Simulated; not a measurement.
# Si20H9: the cost of one run

Program: an electronic-structure code. Level of theory: DFT HSE06, scalar-relativistic, plane waves, PAW, and further levels as typed in the inputs. These are calculated values, not measurements.

**1. The structure to begin with**

It takes space group P1 (No. 1, triclinic). Conventional cell: a = 7.681 Å, b = 15.361 Å, c = 21.451 Å, α = 90.00°, β = 90.00°, γ = 90.00°. Si (site symmetry 1) is surrounded by 3 Si at 2.35 to 2.39 Å. Around Si (site symmetry 1) lie 3 Si at 2.34 to 2.35 Å. Around Si (site symmetry 1) lie 3 Si at 2.34 to 2.39 Å. Si (site symmetry 1) has 3 Si at 2.34 Å as nearest neighbours. Only part of the 58 independent sites is listed.

As a file:

```cif
data_structure
_symmetry_space_group_name_H-M 'P 1'
_symmetry_Int_Tables_number 1
_cell_length_a 7.6806
_cell_length_b 15.3612
_cell_length_c 21.4510
_cell_angle_alpha 90.000
_cell_angle_beta 90.000
_cell_angle_gamma 90.000
_cell_volume 2530.85
loop_
_atom_site_label
_atom_site_type_symbol
_atom_site_fract_x
_atom_site_fract_y
_atom_site_fract_z
_atom_site_occupancy
Si1 Si 0.07974 0.99961 0.65432 1
Si2 Si 0.13156 0.24950 0.61789 1
Si3 Si 0.08038 0.49951 0.65391 1
Si4 Si 0.13155 0.74974 0.61783 1
Si5 Si 0.36836 0.00028 0.61814 1
Si6 Si 0.41999 0.25011 0.65399 1
Si7 Si 0.36852 0.50014 0.61786 1
Si8 Si 0.41968 0.75034 0.65387 1
Si9 Si 0.01256 0.11698 0.58505 1
Si10 Si 0.01307 0.38214 0.58462 1
Si11 Si 0.01276 0.61710 0.58493 1
Si12 Si 0.01292 0.88238 0.58475 1
Si13 Si 0.48712 0.13269 0.58485 1
Si14 Si 0.48730 0.36758 0.58476 1
Si15 Si 0.48731 0.63277 0.58491 1
Si16 Si 0.48703 0.86778 0.58466 1
Si17 Si 0.24976 0.12507 0.51402 1
Si18 Si 0.25021 0.37503 0.51386 1
Si19 Si 0.25002 0.62507 0.51402 1
Si20 Si 0.24991 0.87512 0.51388 1
Si21 Si 0.74999 0.12493 0.52512 1
Si22 Si 0.75007 0.37494 0.52501 1
Si23 Si 0.75005 0.62496 0.52511 1
Si24 Si 0.75005 0.87501 0.52504 1
Si25 Si 0.24930 0.00015 0.45219 1
Si26 Si 0.25065 0.24999 0.45220 1
Si27 Si 0.24936 0.50009 0.45221 1
Si28 Si 0.25065 0.75007 0.45222 1
Si29 Si 0.74874 0.99998 0.45865 1
Si30 Si 0.75129 0.24993 0.45866 1
Si31 Si 0.74874 0.49998 0.45866 1
Si32 Si 0.75129 0.74999 0.45867 1
Si33 Si 0.00000 0.00000 0.39252 1
Si34 Si 0.00000 0.25000 0.39252 1
Si35 Si 0.00000 0.50000 0.39252 1
Si36 Si 0.00000 0.75000 0.39252 1
Si37 Si 0.50000 0.00000 0.39252 1
Si38 Si 0.50000 0.25000 0.39252 1
Si39 Si 0.50000 0.50000 0.39252 1
Si40 Si 0.50000 0.75000 0.39252 1
H1 H 0.00000 0.92449 0.34963 1
H2 H 0.00000 0.07551 0.34963 1
H3 H 0.00000 0.17449 0.34963 1
H4 H 0.00000 0.32551 0.34963 1
H5 H 0.00000 0.42449 0.34963 1
H6 H 0.00000 0.57551 0.34963 1
H7 H 0.00000 0.67449 0.34963 1
H8 H 0.00000 0.82551 0.34963 1
H9 H 0.50000 0.92449 0.34963 1
H10 H 0.50000 0.07551 0.34963 1
H11 H 0.50000 0.17449 0.34963 1
H12 H 0.50000 0.32551 0.34963 1
H13 H 0.50000 0.42449 0.34963 1
H14 H 0.50000 0.57551 0.34963 1
H15 H 0.50000 0.67449 0.34963 1
H16 H 0.50000 0.82551 0.34963 1
H17 H 0.64344 0.04628 0.75735 1
H18 H 0.58973 0.08644 0.75141 1
```

**2. Single point: Si40H18 slab, no spin**

The cell repeats along c, and a dipole correction in the vacuum removes the field between the copies.

The input, input.yaml:

```yaml
crystal:
  lattice:
    - [7.680594, 0.0, 0.0]
    - [0.0, 15.361188, 0.0]
    - [0.0, 0.0, 21.451]
  atoms:
    - { symbol: Si, position: [0.079744, -0.000388, 0.654319] }
    - { symbol: Si, position: [0.131557, 0.249496, 0.617895] }
    - { symbol: Si, position: [0.080383, 0.499509, 0.653909] }
    - { symbol: Si, position: [0.131549, 0.749745, 0.617832] }
    - { symbol: Si, position: [0.36836, 0.000277, 0.61814] }
    - { symbol: Si, position: [0.419986, 0.25011, 0.653992] }
    - { symbol: Si, position: [0.368525, 0.500139, 0.617861] }
    - { symbol: Si, position: [0.419679, 0.750343, 0.653869] }
    - { symbol: Si, position: [0.012555, 0.116981, 0.58505] }
    - { symbol: Si, position: [0.013065, 0.382135, 0.584619] }
    - { symbol: Si, position: [0.012762, 0.6171, 0.584931] }
    - { symbol: Si, position: [0.012917, 0.882378, 0.584748] }
    - { symbol: Si, position: [0.487119, 0.132689, 0.584847] }
    - { symbol: Si, position: [0.487302, 0.367579, 0.584756] }
    - { symbol: Si, position: [0.487315, 0.63277, 0.584905] }
    - { symbol: Si, position: [0.487029, 0.86778, 0.584664] }
    - { symbol: Si, position: [0.249765, 0.125068, 0.514022] }
    - { symbol: Si, position: [0.250213, 0.375032, 0.513863] }
    - { symbol: Si, position: [0.250024, 0.625069, 0.514025] }
    - { symbol: Si, position: [0.249908, 0.87512, 0.513881] }
    - { symbol: Si, position: [0.749991, 0.124933, 0.525122] }
    - { symbol: Si, position: [0.750073, 0.374935, 0.525009] }
    - { symbol: Si, position: [0.750048, 0.624963, 0.525108] }
    - { symbol: Si, position: [0.750049, 0.875009, 0.525042] }
    - { symbol: Si, position: [0.249296, 0.000145, 0.452191] }
    - { symbol: Si, position: [0.250647, 0.249985, 0.452198] }
    - { symbol: Si, position: [0.249357, 0.50009, 0.452213] }
    - { symbol: Si, position: [0.250654, 0.750068, 0.452223] }
    - { symbol: Si, position: [0.74874, -1.5e-05, 0.458653] }
    - { symbol: Si, position: [0.751289, 0.249932, 0.458663] }
    - { symbol: Si, position: [0.748735, 0.499976, 0.45866] }
    - { symbol: Si, position: [0.751291, 0.749985, 0.458673] }
    - { symbol: Si, position: [0.0, 0.0, 0.392522] }
    - { symbol: Si, position: [0.0, 0.25, 0.392522] }
    - { symbol: Si, position: [0.0, 0.5, 0.392522] }
    - { symbol: Si, position: [0.0, 0.75, 0.392522] }
    - { symbol: Si, position: [0.5, 0.0, 0.392522] }
    - { symbol: Si, position: [0.5, 0.25, 0.392522] }
    - { symbol: Si, position: [0.5, 0.5, 0.392522] }
    - { symbol: Si, position: [0.5, 0.75, 0.392522] }
    - { symbol: H, position: [0.0, -0.075515, 0.349634] }
    - { symbol: H, position: [0.0, 0.075515, 0.349634] }
    - { symbol: H, position: [0.0, 0.174485, 0.349634] }
    - { symbol: H, position: [0.0, 0.325515, 0.349634] }
    - { symbol: H, position: [0.0, 0.424485, 0.349634] }
    - { symbol: H, position: [0.0, 0.575515, 0.349634] }
    - { symbol: H, position: [0.0, 0.674485, 0.349634] }
    - { symbol: H, position: [0.0, 0.825515, 0.349634] }
    - { symbol: H, position: [0.5, -0.075515, 0.349634] }
    - { symbol: H, position: [0.5, 0.075515, 0.349634] }
    - { symbol: H, position: [0.5, 0.174485, 0.349634] }
    - { symbol: H, position: [0.5, 0.325515, 0.349634] }
    - { symbol: H, position: [0.5, 0.424485, 0.349634] }
    - { symbol: H, position: [0.5, 0.575515, 0.349634] }
    - { symbol: H, position: [0.5, 0.674485, 0.349634] }
    - { symbol: H, position: [0.5, 0.825515, 0.349634] }
    - { symbol: H, position: [0.643439, 0.046277, 0.757345] }
    - { symbol: H, position: [0.589734, 0.086443, 0.751409] }
scf:
  occupations: { method: gaussian, width: 0.05 }
output: {}
hamiltonian:
  xc: hse06
kpoints:
  mp_grid: { grid: [2, 1, 1] }
efield:
  axis: 3
  dipole_correction: true
```

Run with:

```sh
$ dft run input.yaml --threads 8 --pin off --max-ram 24576MiB --backend cpu --events-out ev --progress --plain --runs-dir out
```

What time and memory should one allow on 8 threads of AMD EPYC 9R14 (Zen 4), shared host?

About 2.1 min, with a peak of 6.8 GiB.
